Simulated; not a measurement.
All numbers below come from an electronic-structure code, DFT PBE, scalar-relativistic, plane waves, PAW, and for the lanthanide a 4f-in-core norm-conserving potential. Cutoff 770 eV, Γ-centred meshes of about 0.25 Å⁻¹ or finer for metals and 0.3 Å⁻¹ for insulators (2π included), Gaussian smearing. No spin polarisation.

These are static total energies at zero pressure.

Two forms of Cs₄ErTe were relaxed alike.

A.

Space group P-3m1 (No. 164). a = 5.253 Å, b = 5.253 Å, c = 19.597 Å, α = 90.00°, β = 90.00°, γ = 120.00°
| atom | site | symmetry | x | y | z |
| --- | --- | --- | --- | --- | --- |
| Cs | 2d | 3m. | 0.3333 | 0.6667 | 0.8432 |
| Cs | 2d | 3m. | 0.3333 | 0.6667 | 0.4004 |
| Er | 1a | -3m. | 0.0000 | 0.0000 | 0.0000 |
| Te | 1b | -3m. | 0.0000 | 0.0000 | 0.5000 |

B.

Space group P4/mmm (No. 123). a = 10.064 Å, b = 10.064 Å, c = 4.481 Å, α = 90.00°, β = 90.00°, γ = 90.00°
| atom | site | symmetry | x | y | z |
| --- | --- | --- | --- | --- | --- |
| Cs | 4k | m.2m | 0.7145 | 0.7145 | 0.5000 |
| Er | 1a | 4/mmm | 0.0000 | 0.0000 | 0.0000 |
| Te | 1c | 4/mmm | 0.5000 | 0.5000 | 0.0000 |

Problem. Which is lower in energy, and by how much?

Solution. B is lower, by 12 meV/atom. A has space group P-3m1 (No. 164), 78.0 Å³/atom and no gap on its mesh; B has space group P4/mmm (No. 123), 75.6 Å³/atom and no gap. Counting Cs or Er atoms around Te (for each partner element, those within 1.25 times its shortest distance or 1.15 times the sum of covalent radii, where it is the nearest in units of that sum or under 1.3), A has Te 6 and B has Te 8. The denser one is the lower, and pressure would at first widen the difference. Both come from trial cells of a structure search, whose lowest cell (I422, 66.9 Å³/atom) lies 125 meV/atom below the lower of the two.

For metals, differences of a few meV/atom aren't resolved. Spin–orbit coupling, which can matter for Te, is left out. Cells relaxed within their symmetry can be saddle points. Some candidate types were left out of the draw beforehand, so a known form may be missing.

The lanthanide is trivalent by construction, without f bands, f moments or other valences.

Run times: 3 of the runs behind this (PBE cell relaxation; inputs of 6 atoms) took 4.6 to 12 min of wall time each, on one thread of Arm Neoverse V2. Launch command: `dft run input.yaml --threads 1 --pin off --max-ram 2816MiB --backend cpu --events-out ev --progress --plain --runs-dir out`. The hosts were shared with other jobs. The program was a development build.
